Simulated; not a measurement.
A 12-atom cell of MgCd3F8 built on the fluorite structure (relaxed group Cmmm), relaxed with r2SCAN: space group Cmmm (No. 65), orthorhombic; conventional cell a = 7.400 Å, b = 10.589 Å, c = 3.768 Å, 12.30 Å³ an atom. Cd has 8 F at 2.30–2.34 Å; F has 2 Mg at 2.25 Å and 2 Cd at 2.33 Å; F has 4 Cd at 2.28–2.30 Å; Cd has 8 F at 2.28–2.33 Å; F has 1 Mg at 2.16 Å and 3 Cd at 2.33–2.34 Å; Mg has 8 F at 2.16–2.25 Å. The primitive cell holds 12 atoms in 147.62 Å³. Values at 0 K without nuclear motion; spin polarisation is off, and the phase may be a hypothetical one.

Computed values: HSE06 (4×4×4) gives a least gap of 5.40 eV and a least direct gap of 5.63 eV. r2SCAN's ε∞ is 2.52.

Problem. What is the density?

Solution. The cell holds 3 Cd, 8 F, 1 Mg: M = 3×112.414 + 8×18.998 + 1×24.305 = 513.53 u in V = 147.62 Å³. ρ = 1.66054 × M/V = 1.66054 × 513.53/147.62 = 5.777 g/cm³, for the static r2SCAN lattice.

Problem. At what wavelength does absorption set in by HSE06, excitons left aside?

Solution. λ = 1239.84 eV nm/E: 230 nm for the least gap, where it needs phonons and is weak, and 220 nm for direct transitions. That lies in the ultraviolet, so by this gap the crystal is transparent to visible light.

Problem. What refractive index and reflectivity at normal incidence follow, below the gap and above the phonons?

Solution. n = √2.52 = 1.587; R = ((n − 1)/(n + 1))² = (0.587/2.587)² = 5.2 % a face.

The runs are scalar-relativistic, without spin-orbit coupling.

The meshes of the hybrids are coarse, so their gaps aren't converged to the digits shown.

For a response run the program warns that the ground state's bands aren't all converged, so ε∞ carries an extra error.

Run times: 5 timed runs behind this (inputs of 12 atoms) took 5.7 to 74 s of wall time each (median 11 s), on one NVIDIA H100 GPU, with 2 threads of AMD EPYC 7R13 (Zen 3). Among them: r2SCAN relaxation, 7.4 s; HSE06 single point, 74 s. Each time covers all that its run computed. The hosts were shared, and the program was a development build.
